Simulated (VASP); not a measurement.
# SiH₃F: convergence, self-consistent run

SiH₃F, molecule in box, 5 atoms in the cell. RevPBE; PAW potentials F, Si, H (PBE set). VASP 6.6.1. The cell is changed on purpose: last atom moved by 0.08 Å along z.

Wanted: energy within 10 meV/atom; forces within 0.05 eV/Å.

POSCAR:
```
SiH3F
1.0
   12.0000000000      0.0000000000      0.0000000000
    0.0000000000     12.0000000000      0.0000000000
    0.0000000000      0.0000000000     12.0000000000
F Si H
1 1 3
Direct
    0.4112875000      0.5163375000      0.5987375000
    0.5211125000      0.5011625000      0.5246791700
    0.4868541700      0.4867208300      0.4069291700
    0.5815541700      0.4012791700      0.5648708300
    0.5908791700      0.6022208300      0.5441875000
```

The series start from Plane-wave cutoff (eV): 520; Precision mode (PREC): Accurate; Bands in all (NBANDS): 20; Aspherical gradient terms in the spheres (LASPH): yes; Projection operators (LREAL): Auto, ROPT -0.00025. Each series keeps the choices made before it, and each single choice may use up half of a tolerance.

## Plane-wave cutoff (eV)

| Plane-wave cutoff (eV) | Energy less reference (meV/atom) | Forces, largest deviation (eV/Å) | SCF iterations |
|---|---|---|---|
| 400 | -1 | 0.015 | 26 |
| 460 | 2 | 0.010 | 25 |
| 520 | 2 | 0.013 | 25 |
| 600 | 1 | 0.009 | 25 |
| 720 (reference) | 0 | 0.000 | 25 |

Chosen: 400, the loosest value from which every tighter one stays within half of the tolerance.

## Precision mode (PREC)

| Precision mode (PREC) | Energy less reference (meV/atom) | Forces, largest deviation (eV/Å) | SCF iterations | Time (s) |
|---|---|---|---|---|
| SingleN | -2 | 0.065 | 26 | 23 |
| Normal | -1 | 0.009 | 25 | 47 |
| Accurate (reference) | 0 | 0.000 | 26 | 86 |

Chosen: Normal.

## Bands in all (NBANDS)

| Bands in all (NBANDS) | Energy less reference (meV/atom) | Forces, largest deviation (eV/Å) | SCF iterations | Time (s) |
|---|---|---|---|---|
| 8 | 0 | 0.000 | 25 | 42 |
| 9 | 0 | 0.000 | 25 | 41 |
| 11 | 0 | 0.000 | 26 | 41 |
| 13 | 0 | 0.000 | 25 | 46 |
| 20 | 0 | 0.000 | 25 | 47 |
| 33 (reference) | 0 | 0.000 | 26 | 67 |

Chosen: 8.

## Aspherical gradient terms in the spheres (LASPH)

| Aspherical gradient terms in the spheres (LASPH) | Energy less reference (meV/atom) | Forces, largest deviation (eV/Å) | SCF iterations | Time (s) |
|---|---|---|---|---|
| yes | 0 | 0.000 | 25 | 42 |
| no | 0 | 0.005 | 25 | 36 |

Chosen: yes; no other choice that stays within half of the tolerance saves 30 % of the time.

## Projection operators (LREAL)

| Projection operators (LREAL) | Energy less reference (meV/atom) | Forces, largest deviation (eV/Å) | SCF iterations | Time (s) |
|---|---|---|---|---|
| Auto, ROPT -0.005 | 1 | 0.089 | 25 | 35 |
| Auto, ROPT -0.002 | 0 | 0.007 | 25 | 36 |
| Auto, ROPT -0.001 | 0 | 0.010 | 25 | 42 |
| Auto, ROPT -0.0005 | 0 | 0.003 | 25 | 36 |
| Auto, ROPT -0.00025 | 0 | 0.001 | 25 | 42 |
| Auto, ROPT -0.0001 | 0 | 0.001 | 25 | 32 |
| False (reference) | 0 | 0.000 | 25 | 32 |

Chosen: Auto, ROPT -0.002.

The looser choice saves no time here (36 s against 32 s for False).

## All choices together

| Input | Energy less reference (meV/atom) | Forces, largest deviation (eV/Å) | Time (s) |
|---|---|---|---|
| the program's defaults (naive) | 1 | 0.192 | 26 |
| chosen settings | -1 | 0.015 | 36 |
| reference settings throughout | 0 | 0.000 | 342 |

The tolerance is met.

The naive input against the chosen one: ISMEAR left to the program instead of 0; SIGMA left to the program instead of 0.03; PREC left to the program instead of Normal; LASPH left to the program instead of yes; LREAL left to the program instead of Auto; ALGO left to the program instead of Normal; EDIFF left to the program instead of 1e-6; NELM left to the program instead of 120; GGA_COMPAT left to the program instead of no.

## The input

INCAR:
```
GGA      = RE             # functional
ISMEAR   = 0              # smearing method
SIGMA    = 0.03           # smearing width, eV
LWAVE    = F              # write WAVECAR
LCHARG   = F              # write CHGCAR
ISIF     = 0              # what is computed and relaxed
PREC     = Normal         # precision mode
LASPH    = T              # aspherical terms in the spheres
LREAL    = Auto         
ALGO     = Normal         # electronic algorithm
EDIFF    = 1E-6           # SCF threshold, eV
NELM     = 120            # most SCF steps
GGA_COMPAT= F            
ENCUT    = 400            # plane-wave cutoff, eV
EFERMI   = MIDGAP       
NELMDL   = -8           
NBANDS   = 8              # bands
ROPT     = -0.002 -0.002 -0.002
```

KPOINTS:
```
k-points
0
Gamma
  1 1 1
```

Commands:
```
cat potpaw_PBE.64/F/POTCAR potpaw_PBE.64/Si/POTCAR potpaw_PBE.64/H/POTCAR > POTCAR
mpirun -np 1 vasp_gam > vasp.out
```

The chosen input took VASP 6.6.1 36 s on 1 core (Intel Xeon 6975P-C (Granite Rapids)), a shared host.
